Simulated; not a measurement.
# CdO (Pm-3m): compression over a wide range

How does CdO (Pm-3m) respond to strong compression and slight expansion?

Method: DFT PBEsol, scalar-relativistic, plane waves, PAW.

## (1) Starting point

It takes space group Pm-3m (No. 221, cubic). Conventional cell: a = 2.881 Å, b = 2.881 Å, c = 2.881 Å, α = 90.00°, β = 90.00°, γ = 90.00°. Cd (site symmetry m-3m) has 8 O at 2.50 Å as nearest neighbours. Around O (site symmetry m-3m) lie 8 Cd at 2.50 Å.

As a file:

```
Cd O
1.0
     2.88131    0.00000    0.00000
     0.00000    2.88131    0.00000
     0.00000    0.00000    2.88131
Cd O
1 1
Direct
  0.00000 0.00000 0.00000
  0.50000 0.50000 0.50000
```

This cell comes from an earlier session at PBEsol: 11.960 Å³/atom at 0.00 GPa, on a 12×12×12 mesh.

## (2) Volume × 0.96

File input.yaml:

```yaml
crystal:
  lattice:
    - [2.8423701252, 0.0, 0.0]
    - [0.0, 2.8423701252, 0.0]
    - [0.0, 0.0, 2.8423701252]
  atoms:
    - { symbol: Cd, position: [0.0, 0.0, 0.0] }
    - { symbol: O, position: [0.5, 0.5, 0.5] }
basis:
  ecutwfc: 420
  ecutrho_ratio: 4
kpoints:
  mp_grid: { grid: [12, 12, 12] }
hamiltonian:
  xc: pbesol
scf:
  occupations: { method: gaussian, width: 0.05 }
output:
  forces: true
  stress: true
  eigenvalues: true
```

On the command line:

```bash
> dft run input.yaml --threads 1 --pin off --max-ram 2560MiB --backend cpu --events-out ev --progress --plain --runs-dir out
```

Log (excerpt; [...] marks lines left out):

```text
Warning: RAYON_NUM_THREADS=1 ignored (pool sized by the plan → 1); use --threads N
[...]
Pseudopotentials: kind: paw
Pseudopotential: Cd, paw, valence charge 20, recommended cutoff 420 eV (normal), Cd.paw
Pseudopotential: O, paw, valence charge 6, recommended cutoff 420 eV (normal), O.paw
Functional definition: PBEsol
[...]
Crystal: 2 atoms, lattice volume = 22.964 Å³
Basis set: ecut = 420 eV, 461 PW (Γ), exchange–correlation on 40×40×40 points (8 copies of the dense FFT grid, shifted against one another)
Bands: 17, of which v1, the nominal top of the filled ones, is band 13 counted from 1 (12 counted from 0)
Symmetry: 48 space group operations
Space group: Pm-3m (ITA 221), of the structure as read, at distance tolerance 2.8e-5 Å
k-points: 84 of 1728
[...]
SCF iter   1: F=—  HF=-8743.718038 eV  |F-HF|=—  |Δ(HF+E_count)|=         —  Δρ=1.56e-2  dr2=4.62e-2  ethr=1.77e-3  ⟨swp⟩=5.2  Hψ=6288  notcnv=0
[...]
SCF iter   6: F=-8743.705622 eV  HF=-8743.705622 eV  |F-HF|=1.64e-9  |Δ(HF+E_count)|=   3.41e-8  Δρ=6.60e-6  dr2=4.62e-9  ethr=3.85e-10  ⟨swp⟩=5.0  Hψ=6007  notcnv=0
[...]
SCF converged after 6 iterations
Free energy (F): -8743.705622 eV
[...]
E sigma→0 (E₀):  -8743.705474 eV
Entropy (-TS):   -0.000295 eV (-0.148 meV/atom)
Fermi energy:    15.101245 eV
[...]
--- Forces (eV/Å), atoms counted from 1 ---
  atom   1  Cd    -0.00000000    -0.00000000    -0.00000000
  atom   2  O      0.00000000     0.00000000     0.00000000
[...]
--- Stress (GPa, compression-positive) ---
        6.805742       0.000000      -0.000000
        0.000000       6.805742       0.000000
        0.000000       0.000000       6.805742
  P = ⅓ Tr σ = 6.8057 GPa (68.057 kbar)
--- Band table (eV; the first three rows and the last of 84) ---
  k-point 0: bands = ["-85.9812", "-47.0682", "-47.0682", "-47.0682", "-2.6410", "6.6472", "6.6472", "8.5501", "8.5501", "8.5501", "13.7689", "13.8133", "13.8133", "13.8133", "29.6507", "29.6507", "31.8374"]
[...]
```

It took 0.94 s on 1 thread of Intel Xeon 6975P-C (Granite Rapids), shared host; peak memory 0.34 GiB.

Result: volume 11.482 Å³/atom, pressure 6.81 GPa, a metal on this mesh.

## (3) Volume × 1.04

input.yaml: that of step 2 with these lines changed.

```diff
@@ -2,5 +2,5 @@
   lattice:
-    - [2.8423701252, 0.0, 0.0]
-    - [0.0, 2.8423701252, 0.0]
-    - [0.0, 0.0, 2.8423701252]
+    - [2.9192278834, 0.0, 0.0]
+    - [0.0, 2.9192278834, 0.0]
+    - [0.0, 0.0, 2.9192278834]
   atoms:
```

On the command line:

```bash
> dft run input.yaml --threads 1 --pin off --max-ram 2560MiB --backend cpu --events-out ev --progress --plain --runs-dir out
```

Log (excerpt; [...] marks lines left out):

```text
Warning: RAYON_NUM_THREADS=1 ignored (pool sized by the plan → 1); use --threads N
[...]
Pseudopotentials: kind: paw
Pseudopotential: Cd, paw, valence charge 20, recommended cutoff 420 eV (normal), Cd.paw
Pseudopotential: O, paw, valence charge 6, recommended cutoff 420 eV (normal), O.paw
Functional definition: PBEsol
[...]
Crystal: 2 atoms, lattice volume = 24.877 Å³
Basis set: ecut = 420 eV, 461 PW (Γ), exchange–correlation on 40×40×40 points (8 copies of the dense FFT grid, shifted against one another)
Bands: 17, of which v1, the nominal top of the filled ones, is band 13 counted from 1 (12 counted from 0)
Symmetry: 48 space group operations
Space group: Pm-3m (ITA 221), of the structure as read, at distance tolerance 2.9e-5 Å
k-points: 84 of 1728
[...]
SCF iter   1: F=—  HF=-8743.724496 eV  |F-HF|=—  |Δ(HF+E_count)|=         —  Δρ=1.71e-2  dr2=6.34e-2  ethr=1.77e-3  ⟨swp⟩=5.2  Hψ=6337  notcnv=0
[...]
SCF iter   6: F=-8743.708465 eV  HF=-8743.708465 eV  |F-HF|=4.20e-9  |Δ(HF+E_count)|=   9.98e-8  Δρ=8.79e-6  dr2=9.34e-9  ethr=3.85e-10  ⟨swp⟩=5.0  Hψ=6061  notcnv=0
[...]
SCF converged after 6 iterations
Free energy (F): -8743.708465 eV
[...]
E sigma→0 (E₀):  -8743.708300 eV
Entropy (-TS):   -0.000329 eV (-0.165 meV/atom)
Fermi energy:    13.444554 eV
[...]
--- Forces (eV/Å), atoms counted from 1 ---
  atom   1  Cd    -0.00000000     0.00000000    -0.00000000
  atom   2  O      0.00000000    -0.00000000    -0.00000000
[...]
--- Stress (GPa, compression-positive) ---
       -5.388566       0.000000       0.000000
        0.000000      -5.388566       0.000000
        0.000000       0.000000      -5.388566
  P = ⅓ Tr σ = -5.3886 GPa (-53.886 kbar)
--- Band table (eV; the first three rows and the last of 84) ---
  k-point 0: bands = ["-87.6090", "-48.6988", "-48.6988", "-48.6988", "-3.7491", "5.2594", "5.2594", "6.8679", "6.8679", "6.8679", "11.8316", "12.3585", "12.3585", "12.3585", "27.4849", "27.4849", "29.2001"]
[...]
```

Wall time 1.1 s (1 thread of Intel Xeon 6975P-C (Granite Rapids), shared host); peak memory 0.36 GiB.

Result: volume 12.439 Å³/atom, pressure -5.39 GPa, no gap.

## (4) Volume × 0.92

input.yaml: that of step 3 with these lines changed.

```diff
@@ -2,5 +2,5 @@
   lattice:
-    - [2.9192278834, 0.0, 0.0]
-    - [0.0, 2.9192278834, 0.0]
-    - [0.0, 0.0, 2.9192278834]
+    - [2.8023314099, 0.0, 0.0]
+    - [0.0, 2.8023314099, 0.0]
+    - [0.0, 0.0, 2.8023314099]
   atoms:
```

On the command line:

```bash
> dft run input.yaml --threads 1 --pin off --max-ram 2560MiB --backend cpu --events-out ev --progress --plain --runs-dir out
```

Log (excerpt; [...] marks lines left out):

```text
Warning: RAYON_NUM_THREADS=1 ignored (pool sized by the plan → 1); use --threads N
[...]
Pseudopotentials: kind: paw
Pseudopotential: Cd, paw, valence charge 20, recommended cutoff 420 eV (normal), Cd.paw
Pseudopotential: O, paw, valence charge 6, recommended cutoff 420 eV (normal), O.paw
Functional definition: PBEsol
[...]
Crystal: 2 atoms, lattice volume = 22.007 Å³
Basis set: ecut = 420 eV, 437 PW (Γ), exchange–correlation on 40×40×40 points (8 copies of the dense FFT grid, shifted against one another)
Bands: 17, of which v1, the nominal top of the filled ones, is band 13 counted from 1 (12 counted from 0)
Symmetry: 48 space group operations
Space group: Pm-3m (ITA 221), of the structure as read, at distance tolerance 2.8e-5 Å
k-points: 84 of 1728
[...]
SCF iter   1: F=—  HF=-8743.651194 eV  |F-HF|=—  |Δ(HF+E_count)|=         —  Δρ=1.49e-2  dr2=3.90e-2  ethr=1.77e-3  ⟨swp⟩=5.1  Hψ=6232  notcnv=0
[...]
SCF iter   6: F=-8743.640351 eV  HF=-8743.640351 eV  |F-HF|=7.73e-10  |Δ(HF+E_count)|=  9.09e-11  Δρ=4.89e-6  dr2=2.64e-9  ethr=3.85e-10  ⟨swp⟩=5.0  Hψ=5980  notcnv=0
[...]
SCF converged after 6 iterations
Free energy (F): -8743.640351 eV
[...]
E sigma→0 (E₀):  -8743.640212 eV
Entropy (-TS):   -0.000278 eV (-0.139 meV/atom)
Fermi energy:    16.045358 eV
[...]
--- Forces (eV/Å), atoms counted from 1 ---
  atom   1  Cd    -0.00000000     0.00000000    -0.00000000
  atom   2  O      0.00000000    -0.00000000    -0.00000000
[...]
--- Stress (GPa, compression-positive) ---
       15.418288       0.000000       0.000000
        0.000000      15.418288       0.000000
        0.000000       0.000000      15.418288
  P = ⅓ Tr σ = 15.4183 GPa (154.183 kbar)
--- Band table (eV; the first three rows and the last of 84) ---
  k-point 0: bands = ["-85.0690", "-46.1540", "-46.1540", "-46.1540", "-2.0249", "7.4172", "7.4172", "9.4943", "9.4943", "9.4943", "14.6362", "14.6362", "14.6362", "14.8840", "30.8672", "30.8672", "33.3209"]
[...]
```

Run time: 0.88 s. Hardware: 1 thread of Intel Xeon 6975P-C (Granite Rapids), shared host; peak memory 0.35 GiB.

In short: volume 11.003 Å³/atom, pressure 15.42 GPa, a metal on this mesh.

## (5) Volume × 0.88

input.yaml: that of step 4 with these lines changed.

```diff
@@ -2,5 +2,5 @@
   lattice:
-    - [2.8023314099, 0.0, 0.0]
-    - [0.0, 2.8023314099, 0.0]
-    - [0.0, 0.0, 2.8023314099]
+    - [2.7611146667, 0.0, 0.0]
+    - [0.0, 2.7611146667, 0.0]
+    - [0.0, 0.0, 2.7611146667]
   atoms:
```

On the command line:

```bash
> dft run input.yaml --threads 1 --pin off --max-ram 2560MiB --backend cpu --events-out ev --progress --plain --runs-dir out
```

Log (excerpt; [...] marks lines left out):

```text
Warning: RAYON_NUM_THREADS=1 ignored (pool sized by the plan → 1); use --threads N
[...]
Pseudopotentials: kind: paw
Pseudopotential: Cd, paw, valence charge 20, recommended cutoff 420 eV (normal), Cd.paw
Pseudopotential: O, paw, valence charge 6, recommended cutoff 420 eV (normal), O.paw
Functional definition: PBEsol
[...]
Crystal: 2 atoms, lattice volume = 21.050 Å³
Basis set: ecut = 420 eV, 437 PW (Γ), exchange–correlation on 40×40×40 points (8 copies of the dense FFT grid, shifted against one another)
Bands: 17, of which v1, the nominal top of the filled ones, is band 13 counted from 1 (12 counted from 0)
Symmetry: 48 space group operations
Space group: Pm-3m (ITA 221), of the structure as read, at distance tolerance 2.8e-5 Å
k-points: 84 of 1728
[...]
SCF iter   1: F=—  HF=-8743.526341 eV  |F-HF|=—  |Δ(HF+E_count)|=         —  Δρ=1.41e-2  dr2=3.25e-2  ethr=1.77e-3  ⟨swp⟩=5.0  Hψ=6243  notcnv=0
[...]
SCF iter   6: F=-8743.517068 eV  HF=-8743.517068 eV  |F-HF|=4.06e-10  |Δ(HF+E_count)|=   2.37e-8  Δρ=4.26e-6  dr2=1.85e-9  ethr=3.85e-10  ⟨swp⟩=5.0  Hψ=5914  notcnv=0
[...]
SCF converged after 6 iterations
Free energy (F): -8743.517068 eV
[...]
E sigma→0 (E₀):  -8743.516917 eV
Entropy (-TS):   -0.000302 eV (-0.151 meV/atom)
Fermi energy:    17.096634 eV
[...]
--- Forces (eV/Å), atoms counted from 1 ---
  atom   1  Cd    -0.00000000     0.00000000    -0.00000000
  atom   2  O      0.00000000    -0.00000000     0.00000000
[...]
--- Stress (GPa, compression-positive) ---
       26.264145      -0.000000      -0.000000
        0.000000      26.264145       0.000000
        0.000000       0.000000      26.264145
  P = ⅓ Tr σ = 26.2641 GPa (262.641 kbar)
--- Band table (eV; the first three rows and the last of 84) ---
  k-point 0: bands = ["-84.0802", "-45.1627", "-45.1627", "-45.1627", "-1.3581", "8.2453", "8.2453", "10.5188", "10.5188", "10.5188", "15.5343", "15.5343", "15.5343", "16.1161", "32.1884", "32.1884", "34.9337"]
[...]
```

Wall time 0.87 s (1 thread of Intel Xeon 6975P-C (Granite Rapids), shared host); peak memory 0.35 GiB.

Read off: volume 10.525 Å³/atom, pressure 26.26 GPa, no gap.

## (6) Volume × 0.84

input.yaml: that of step 5 with these lines changed.

```diff
@@ -2,5 +2,5 @@
   lattice:
-    - [2.7611146667, 0.0, 0.0]
-    - [0.0, 2.7611146667, 0.0]
-    - [0.0, 0.0, 2.7611146667]
+    - [2.7186292228, 0.0, 0.0]
+    - [0.0, 2.7186292228, 0.0]
+    - [0.0, 0.0, 2.7186292228]
   atoms:
```

On the command line:

```bash
> dft run input.yaml --threads 1 --pin off --max-ram 2560MiB --backend cpu --events-out ev --progress --plain --runs-dir out
```

Log (excerpt; [...] marks lines left out):

```text
Warning: RAYON_NUM_THREADS=1 ignored (pool sized by the plan → 1); use --threads N
[...]
Pseudopotentials: kind: paw
Pseudopotential: Cd, paw, valence charge 20, recommended cutoff 420 eV (normal), Cd.paw
Pseudopotential: O, paw, valence charge 6, recommended cutoff 420 eV (normal), O.paw
Functional definition: PBEsol
[...]
Crystal: 2 atoms, lattice volume = 20.093 Å³
Basis set: ecut = 420 eV, 389 PW (Γ), exchange–correlation on 40×40×40 points (8 copies of the dense FFT grid, shifted against one another)
Bands: 17, of which v1, the nominal top of the filled ones, is band 13 counted from 1 (12 counted from 0)
Symmetry: 48 space group operations
Space group: Pm-3m (ITA 221), of the structure as read, at distance tolerance 2.7e-5 Å
k-points: 84 of 1728
[...]
SCF iter   1: F=—  HF=-8743.328319 eV  |F-HF|=—  |Δ(HF+E_count)|=         —  Δρ=1.29e-2  dr2=2.50e-2  ethr=1.77e-3  ⟨swp⟩=4.8  Hψ=6148  notcnv=0
[...]
SCF iter   6: F=-8743.320965 eV  HF=-8743.320965 eV  |F-HF|=2.18e-11  |Δ(HF+E_count)|=   3.64e-9  Δρ=7.82e-7  dr2=3.15e-11  ethr=1.77e-11  ⟨swp⟩=1.5  Hψ=4116  notcnv=0
[...]
SCF converged after 6 iterations
Free energy (F): -8743.320965 eV
[...]
E sigma→0 (E₀):  -8743.320930 eV
Entropy (-TS):   -0.000071 eV (-0.035 meV/atom)
Fermi energy:    18.281316 eV
[...]
--- Forces (eV/Å), atoms counted from 1 ---
  atom   1  Cd    -0.00000000     0.00000000     0.00000000
  atom   2  O      0.00000000     0.00000000     0.00000000
[...]
--- Stress (GPa, compression-positive) ---
       39.980428       0.000000       0.000000
       -0.000000      39.980428       0.000000
        0.000000       0.000000      39.980428
  P = ⅓ Tr σ = 39.9804 GPa (399.804 kbar)
--- Band table (eV; the first three rows and the last of 84) ---
  k-point 0: bands = ["-83.0044", "-44.0835", "-44.0835", "-44.0835", "-0.6346", "9.1395", "9.1395", "11.6352", "11.6352", "11.6352", "16.5198", "16.5198", "16.5198", "17.4824", "33.6281", "33.6281", "36.6963"]
[...]
```

Run time: 0.83 s. Hardware: 1 thread of Intel Xeon 6975P-C (Granite Rapids), shared host; peak memory 0.34 GiB.

Read off: volume 10.047 Å³/atom, pressure 39.98 GPa, a metal on this mesh.

(Part 1 of 2 ends here.)
